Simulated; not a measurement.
Geometry optimisation: input, command and trajectory.

```yaml
crystal:
  lattice:
    - [-4.4431, 4.4431, 0.0]
    - [-4.4431, 0.0, 4.4431]
    - [0.0, 4.4431, 4.4431]
  atoms:
    - { symbol: C, position: [0.7535029785, 0.7491778758, 0.744639594] }
    - { symbol: C, position: [0.2472788196, 0.7589768201, 0.7484169006] }
    - { symbol: C, position: [0.248713919, 0.2432698669, 0.7592484274] }
    - { symbol: C, position: [0.2497963429, 0.7505391524, 0.2479436669] }
    - { symbol: "N", position: [0.7497595802, 0.2501074911, 0.757472069] }
    - { symbol: "N", position: [0.7467970976, 0.7501059484, 0.2448673473] }
    - { symbol: "N", position: [0.749176116, 0.2500248815, 0.2428016863] }
    - { symbol: "N", position: [0.2536675671, 0.2522261297, 0.2506148178] }
    - { symbol: Ti, position: [0.0028348857, 0.9972587629, 0.9982014839] }
    - { symbol: Ti, position: [0.503103843, 0.0058594213, 0.0008616508] }
    - { symbol: Ti, position: [0.9983870839, 0.5003914873, 0.0009313901] }
    - { symbol: Ti, position: [0.9953307616, 0.9975177956, 0.5071632359] }
    - { symbol: Ti, position: [0.4949958221, 0.4982032457, 0.0063766217] }
    - { symbol: Ti, position: [0.5074873125, 0.0018995704, 0.4900139966] }
    - { symbol: Ti, position: [0.0001420825, 0.5002849884, 0.5006035204] }
    - { symbol: Ti, position: [0.5038178633, 0.493733064, 0.4969636191] }
  symmetry: { detect: false }
basis:
  ecutwfc: 420
kpoints:
  mp_grid: { grid: [3, 3, 3], shift: [0.0, 0.0, 0.0] }
hamiltonian:
  xc: pbe
scf:
  occupations: { method: gaussian, width: 0.1 }
  lower_state_search: "off"
output:
  forces: true
  stress: true
  eigenvalues: true
relax:
  adjacent_minimum: "off"
  f_tol: 0.04
  max_steps: 50
  cell: { stress_tol: 0.3 }
```

```bash
dft run input.yaml --threads 4 --pin off --max-ram 9216MiB --backend cpu --events-out ev --progress --plain --runs-dir out
```

All numbers below come from DFT PBE, scalar-relativistic, plane waves, PAW.

Of 5 frames 5 are shown, positions in Å and forces in eV/Å; the SCF threshold varies from step to step. Steps run on the plane waves of an earlier cell, with a Pulay correction in the pressure. The basis is chosen afresh for the last frame, the zero of the energies, and can be on the way; energy and pressure step there, also at an unchanged geometry.

```xyz
16
Lattice="-4.4431 4.4431 0.0000 -4.4431 0.0000 4.4431 0.0000 4.4431 4.4431" Properties=species:S:1:pos:R:3:forces:R:3 pbc="T T T" step=1 free_energy_over_end_meV_per_atom=97.48 pressure_GPa=-22.17
C    -6.6766    6.6564    6.6372   -0.0160    0.1200    0.2960
C    -4.4709    4.4240    6.6975    0.3880    0.1390   -0.4930
C    -2.1859    4.4785    4.4543   -0.6290   -0.4060   -0.1480
C    -4.4446    2.2115    4.4364    0.1220    0.2640    0.1230
N    -4.4425    6.6968    4.4768    0.0570   -0.3950   -0.4240
N    -6.6509    4.4061    4.4208   -0.1070    0.3850    0.1640
N    -4.4395    4.4075    2.1897    0.0270    0.3570    0.4510
N    -2.2477    2.2406    2.2342    0.1700   -0.1960   -0.0900
Ti   -4.4435    4.4477    8.8660   -0.4490    0.2880   -0.1270
Ti   -2.2614    2.2392    0.0299    0.6800   -0.4590   -0.5600
Ti   -6.6592    4.4401    2.2274   -0.3450   -0.3630   -0.3540
Ti   -8.8544    6.6757    6.6854   -0.0120    0.3820   -0.5940
Ti   -4.4129    2.2276    2.2419   -0.6920   -0.4760    0.1320
Ti   -2.2633    4.4320    2.1856    0.7380    0.4020    0.5990
Ti   -2.2234    2.2249    4.4470   -0.2070    0.4150    0.2300
Ti   -4.4322    4.4466    4.4018    0.2740   -0.4570    0.7950
16
Lattice="-4.2824 4.2860 0.0048 -4.2842 0.0030 4.2827 -0.0031 4.2878 4.2826" Properties=species:S:1:pos:R:3:forces:R:3 pbc="T T T" step=2 free_energy_over_end_meV_per_atom=2.88 pressure_GPa=1.98
C    -6.4400    6.4353    6.4106    0.2690   -0.0130    0.2000
C    -4.2773    4.2934    6.4410   -0.1550   -0.0030   -0.2180
C    -2.1610    4.2873    4.3002    0.2280   -0.0120   -0.1960
C    -4.2760    2.1417    4.2633   -0.1770    0.0370    0.2540
N    -4.2733    6.4290    4.2673   -0.2180    0.0530    0.1780
N    -6.4324    4.2719    4.2937    0.0560    0.1890   -0.0560
N    -4.2670    4.2842    2.1648   -0.2530    0.0690   -0.2800
N    -2.1622    2.1520    2.1336    0.3080   -0.0580    0.0770
Ti   -4.3268    4.3002    8.5555    0.5570   -0.1160    0.2030
Ti   -2.1353    2.1307   -0.0122   -0.1830    0.1630    0.1380
Ti   -6.4260    4.2716    2.1492    0.0700    0.2440    0.0720
Ti   -8.5452    6.4726    6.3927   -0.3360   -0.5970    0.4830
Ti   -4.2900    2.1411    2.1435    0.0730    0.0490   -0.0290
Ti   -2.1296    4.3000    2.1600   -0.3290   -0.1360   -0.2340
Ti   -2.1499    2.1612    4.2881    0.1060   -0.2480   -0.1840
Ti   -4.2811    4.2620    4.3123   -0.0160    0.3810   -0.4080
16
Lattice="-4.2886 4.2919 -0.0043 -4.2869 -0.0026 4.2872 0.0025 4.2901 4.2871" Properties=species:S:1:pos:R:3:forces:R:3 pbc="T T T" step=3 free_energy_over_end_meV_per_atom=-0.91 pressure_GPa=0.21
C    -6.4377    6.4351    6.4255    0.1120   -0.0060    0.0520
C    -4.2891    4.2813    6.4268    0.0340    0.1220   -0.0080
C    -2.1384    4.2931    4.2822   -0.0840   -0.0240    0.0050
C    -4.2857    2.1463    4.2916   -0.0310   -0.0310   -0.0620
N    -4.2845    6.4411    4.2898   -0.0340   -0.0490   -0.0810
N    -6.4244    4.2853    4.2759   -0.1130    0.0770    0.0680
N    -4.2879    4.2811    2.1367   -0.0060    0.1250    0.0190
N    -2.1545    2.1481    2.1449    0.1270   -0.0420   -0.0230
Ti   -4.2951    4.2977    8.5576    0.0140   -0.0040    0.1010
Ti   -2.1480    2.1454   -0.0013    0.1360   -0.0900   -0.1200
Ti   -6.4381    4.2807    2.1308   -0.0150    0.0270    0.0130
Ti   -8.5613    6.4472    6.4246   -0.1310   -0.0460   -0.0940
Ti   -4.2899    2.1372    2.1573   -0.1340   -0.0560   -0.0950
Ti   -2.1483    4.2966    2.1357    0.1520    0.0440    0.1370
Ti   -2.1481    2.1563    4.2970    0.0060   -0.0420   -0.0610
Ti   -4.2746    4.2815    4.2832   -0.0340   -0.0050    0.1470
16
Lattice="-4.2913 4.2914 0.0001 -4.2913 0.0001 4.2913 -0.0001 4.2914 4.2913" Properties=species:S:1:pos:R:3:forces:R:3 pbc="T T T" step=4 free_energy_over_end_meV_per_atom=-1.56 pressure_GPa=0.00
C    -6.4383    6.4377    6.4362   -0.0010    0.0010    0.0000
C    -4.2927    4.2919    6.4360    0.0010    0.0010    0.0020
C    -2.1469    4.2921    4.2903    0.0000   -0.0010    0.0010
C    -4.2926    2.1463    4.2905    0.0010    0.0010    0.0000
N    -4.2926    6.4376    4.2906    0.0000    0.0010   -0.0010
N    -6.4382    4.2920    4.2903    0.0000    0.0000    0.0020
N    -4.2926    4.2918    2.1447    0.0000    0.0010    0.0020
N    -2.1469    2.1462    2.1448    0.0010    0.0010    0.0000
Ti   -4.2997    4.2995    8.5745   -0.0020   -0.0020    0.0000
Ti   -2.1398    2.1391   -0.0078    0.0020   -0.0020   -0.0020
Ti   -6.4452    4.2847    2.1378   -0.0020    0.0000   -0.0010
Ti   -8.5769    6.4450    6.4292    0.0020    0.0000   -0.0030
Ti   -4.2997    2.1389    2.1521    0.0000    0.0010   -0.0020
Ti   -2.1400    4.2992    2.1518    0.0030    0.0000    0.0020
Ti   -2.1539    2.1536    4.2975   -0.0020   -0.0010    0.0000
Ti   -4.2853    4.2849    4.2976   -0.0010   -0.0020    0.0010
16
Lattice="-4.2913 4.2914 0.0001 -4.2913 0.0001 4.2913 -0.0001 4.2914 4.2913" Properties=species:S:1:pos:R:3:forces:R:3 pbc="T T T" step=5 free_energy_over_end_meV_per_atom=0.00 pressure_GPa=-0.21
C    -6.4383    6.4377    6.4362   -0.0010    0.0010    0.0000
C    -4.2927    4.2919    6.4360    0.0010    0.0010    0.0020
C    -2.1469    4.2921    4.2903    0.0000   -0.0010    0.0010
C    -4.2926    2.1463    4.2905    0.0010    0.0010    0.0000
N    -4.2926    6.4376    4.2906    0.0000    0.0010   -0.0010
N    -6.4382    4.2920    4.2903    0.0000    0.0000    0.0020
N    -4.2926    4.2918    2.1447    0.0000    0.0010    0.0020
N    -2.1469    2.1462    2.1448    0.0000    0.0010    0.0000
Ti   -4.2997    4.2995    8.5745   -0.0020   -0.0020    0.0000
Ti   -2.1398    2.1391   -0.0078    0.0010   -0.0020   -0.0020
Ti   -6.4452    4.2847    2.1378   -0.0020    0.0000   -0.0010
Ti   -8.5769    6.4450    6.4292    0.0020    0.0000   -0.0030
Ti   -4.2997    2.1389    2.1521    0.0000    0.0010   -0.0020
Ti   -2.1400    4.2992    2.1518    0.0020    0.0000    0.0020
Ti   -2.1539    2.1536    4.2975   -0.0020   -0.0010    0.0000
Ti   -4.2853    4.2849    4.2976   -0.0020   -0.0010    0.0010
```

The run took 21 s on 4 threads of Intel(R) Xeon(R) 6975P-C (Granite Rapids), with other jobs on the host, peak memory 0.76 GiB.

The k mesh is coarse.